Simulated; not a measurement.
The calculation used DFT PBE, scalar-relativistic, plane waves, PAW. Cutoff 420 eV, Γ-centred meshes of about 0.25 Å⁻¹ or finer for metals and 0.3 Å⁻¹ for insulators (2π included), Gaussian smearing. No spin polarisation.

All energies are static (0 K, no zero-point motion).

Two relaxed structures of SrZrO2:

A.

```
CELL_PARAMETERS angstrom
4.22318 0.00000 0.00000
0.00000 4.22318 0.00000
0.00000 0.00000 3.65673
ATOMIC_POSITIONS crystal
Sr 0.50000 0.50000 0.50000
Zr 0.00000 0.00000 0.00000
O 0.50000 0.00000 0.00000
O 0.00000 0.50000 0.00000
```

B.

```
CELL_PARAMETERS angstrom
3.29862 0.00000 0.00000
-1.64931 2.85669 0.00000
0.00000 0.00000 5.95393
ATOMIC_POSITIONS crystal
Sr 0.66667 0.33333 0.50000
Zr 0.00000 0.00000 0.00000
O 0.33333 0.66667 0.22669
O 0.33333 0.66667 0.77331
```

Question: Which form is favoured at zero pressure, and by what margin per atom?

Answer: A is lower, by 152 meV/atom. A has space group P4/mmm (No. 123), 16.3 Å³/atom and no gap on its mesh; B has space group P-6m2 (No. 187), 14.0 Å³/atom and no gap. Counting O atoms around Sr and Zr (those within 1.25 times the shortest such distance or 1.15 times the sum of covalent radii, 1.27 where that leaves under three), A has Sr 8, Zr 4 and B has Sr 6, Zr 6. The lower one is the more open, so pressure narrows the difference. Both come from trial cells of a structure search.

The zero gap of P4/mmm may come from the functional, which often closes small gaps, or the cell may be a true semimetal. Trial moments fell under 0.15 μB along the way in P4/mmm and P-6m2; another start might hold them. With atoms moved at random, A came back. B had no clear such test and can be a saddle point.

Wall times, where recorded: PBE single point (2 runs, 4 atoms), 17 to 21 s each on one thread; PBE cell relaxation (2 runs, 4 atoms), 65 to 88 s each on one thread; PBE phonon run, 11 min on 3 threads. They ran on Intel Xeon at 2.5 GHz (Skylake/Cascade Lake). Launch command of the longest: `dft run input.yaml --threads 3 --pin off --max-ram 7680MiB --backend cpu --events-out ev --progress --plain --runs-dir out`. The times give a sense of scale, and aren't a controlled comparison. The hosts were shared with other jobs. The program was a development build.
